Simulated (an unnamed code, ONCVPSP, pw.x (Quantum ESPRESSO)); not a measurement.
tungsten: does the ONCV potential hold in the solid?

tungsten, optimised norm-conserving Vanderbilt (ONCV), made with ONCVPSP 4.0.1.1 (patched build) (PBEsol, scalar-relativistic). Core [Kr] 4d10 4f14, reference 5s2 5p6 5d4.5 6s1.5. Waves: 5s+6s: rc 1.90 bohr, ncon 4, nbas 7, qcut 5.9 1/bohr, 2 projectors; 5p: rc 1.30 bohr, ncon 4, nbas 7, qcut 8.8 1/bohr, 2 projectors, debl 0.6 Ha; 5d: rc 2.05 bohr, ncon 5, nbas 10, qcut 7.5 1/bohr, 2 projectors, debl 1.9 Ha. Local part: polynomial inside 1.10 bohr (lpopt 4, dvloc0 2 Ha). Core correction: Teter function fitted to the true core (icmod 2), fcfact 0.65.

In the p channel the program set the typed energies aside and used -1.554, 0.250 Ha.

Crystal test: fcc W in pw.x 7.5, no spin, 14³ k-points, Fermi–Dirac smearing 0.01 Ry, cutoffs 90/360 Ry. The reference is all-electron LAPW (unnamed code) with the same functional, mesh and smearing; V0 and B0 come from Birch–Murnaghan fits to the pressures at five volumes. Errors are pseudo minus all-electron; Δ is the rms difference of the E(V) curves that follow from these fits, minima aligned, over ±6 % about the mean V0. Mesh and smearing are coarse, so the numbers serve the comparison and aren't converged zero-temperature values; the lattice is a test structure that the element need not adopt.

| V (Å³/atom) | P all-electron (GPa) | P pseudo (GPa) |
| --- | --- | --- |
| 15.195 | 17.15 | 13.15 |
| 15.595 | 8.12 | 4.49 |
| 15.995 | 0.14 | -3.16 |
| 16.395 | -6.90 | -9.91 |
| 16.795 | -13.11 | -15.86 |

All-electron: a0 = 4.000 Å (V0 = 16.00 Å³/atom), B0 = 298.8 GPa.

Pseudopotential: mean pressure error (GPa): -3.34; a0 (Å): 3.985; a0 error (%): -0.37; B0 error (%): +0.3; Δ (meV/atom): 11.8.

Q: At the middle volume, how do free energy and pressure move when the wave cutoff is lowered (ecutrho kept at four times it)?

A:

```json
{"cutoff (Ry)": "40", "shift of F (meV/atom)": "+4750.6", "shift of P (GPa)": "-125.23"}
{"cutoff (Ry)": "54", "shift of F (meV/atom)": "+880.8", "shift of P (GPa)": "-45.82"}
{"cutoff (Ry)": "72", "shift of F (meV/atom)": "+28.1", "shift of P (GPa)": "-3.53"}
```

The run at the middle volume (104 k-points, 7 iterations) took about 35 s on one core of a shared host (Neoverse-V1, 32 threads, 247 GiB, load 33).
